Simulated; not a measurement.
**Polymorphs of Be₂Br₃**

Level of theory: DFT PBE, scalar-relativistic, plane waves, PAW. All cells share a 420 eV cutoff and Γ-centred k meshes spaced at most about 0.3 Å⁻¹ (about 0.25 or finer for metals, 2π included). No spin polarisation.

Energies over the elements count from the elements' standard structures at the same level, with no fitted energy shifts. The references include crystalline Br.

All energies are static (0 K, no zero-point motion). The comparison covers the computed candidates alone. Weakly bound directions are ill-defined at this level, which has no dispersion term (R-3c, R-3m, P6/mmm), and this can change margins and order among such cells. In R-3m, P6/mmm an odd number of electrons in the primitive cell allows no gap without spin; a larger cell or a magnetic state could open one. The reference form of Br is held partly by dispersion forces, which this level lacks.

Invented guesses were relaxed alike, and ends that match in structure were merged. ΔE counts from the first row. Coordination counts Br atoms around Be (those within 1.25 times the shortest such distance or 1.15 times the sum of covalent radii; a plus sign parts nearer from farther groups). The ends were matched against large subsets of the Crystallography Open Database and the Materials Project, so a missing match doesn't prove that a structure is unreported.

```json
{"#": "1", "reached from": "corundum type (R-3c)", "type and space group": "R-3c (No. 167)", "atoms": "10", "Å³/atom": "29.5", "coordination": "Be 3", "ΔE (meV/atom)": "0", "gap on mesh (eV)": "0.00", "in databases": "no match"}
{"#": "2", "reached from": "tetradymite type (R-3m)", "type and space group": "R-3m (No. 166)", "atoms": "5", "Å³/atom": "22.4", "coordination": "Be 3+3", "ΔE (meV/atom)": "73", "gap on mesh (eV)": "0.00", "in databases": "no match"}
{"#": "3", "reached from": "Zr3Ga2 type (P4/mbm)", "type and space group": "P4/mbm (No. 127)", "atoms": "10", "Å³/atom": "22.9", "coordination": "Be 2+2", "ΔE (meV/atom)": "261", "gap on mesh (eV)": "0.00", "in databases": "no match"}
{"#": "4", "reached from": "In3Ni2 type (P-3m1), changed on relaxing", "type and space group": "P6/mmm (No. 191)", "atoms": "5", "Å³/atom": "24.1", "coordination": "Be 2", "ΔE (meV/atom)": "511", "gap on mesh (eV)": "0.00", "in databases": "no match"}
```

The lowest: Space group R-3c (No. 167), trigonal, a = 6.380 Å, c = 25.130 Å. Be is surrounded by 3 Br at 2.16 Å; Br is surrounded by 2 Be at 2.16 Å. Its energy over the elements is −0.32 eV/atom. A negative formation energy is needed for stability but isn't enough: competing phases decide. An observed structure of this formula, if there is one, may be missing.

```cif
data_structure
_symmetry_space_group_name_H-M 'R-3c:H'
_symmetry_Int_Tables_number 167
_cell_length_a 6.3798
_cell_length_b 6.3798
_cell_length_c 25.1301
_cell_angle_alpha 90.000
_cell_angle_beta 90.000
_cell_angle_gamma 120.000
_cell_volume 885.81
loop_
_atom_site_label
_atom_site_type_symbol
_atom_site_symmetry_multiplicity
_atom_site_Wyckoff_symbol
_atom_site_fract_x
_atom_site_fract_y
_atom_site_fract_z
_atom_site_occupancy
Be1 Be 12 c 0.00000 0.00000 0.39703 1
Br1 Br 18 e 0.34233 0.00000 0.25000 1
```

The second: Space group R-3m (No. 166), trigonal, a = 3.584 Å, c = 30.194 Å. Be is surrounded by 3 Br at 2.40 Å and 3 Br at 2.64 Å; Br on a site of symmetry -3m has 6 Be at 2.64 Å; around Br on a site of symmetry 3m lie 3 Be at 2.40 Å. Counting Br atoms around Be, the first has Be 3 and the second has Be 3+3. Cells relaxed within their symmetry can be saddle points.

```yaml
crystal:
  lattice:
    - [1.79176, 1.03447, 10.06474]
    - [-1.79176, 1.03447, 10.06474]
    - [0.00000, -2.06894, 10.06474]
  atoms:
    - { symbol: Be, position: [0.38738, 0.38738, 0.38738] }
    - { symbol: Be, position: [0.61262, 0.61262, 0.61262] }
    - { symbol: Br, position: [0.00000, 0.00000, 0.00000] }
    - { symbol: Br, position: [0.23913, 0.23913, 0.23913] }
    - { symbol: Br, position: [0.76087, 0.76087, 0.76087] }
```

Some candidate types were left out of the draw beforehand, so a known form may be missing.
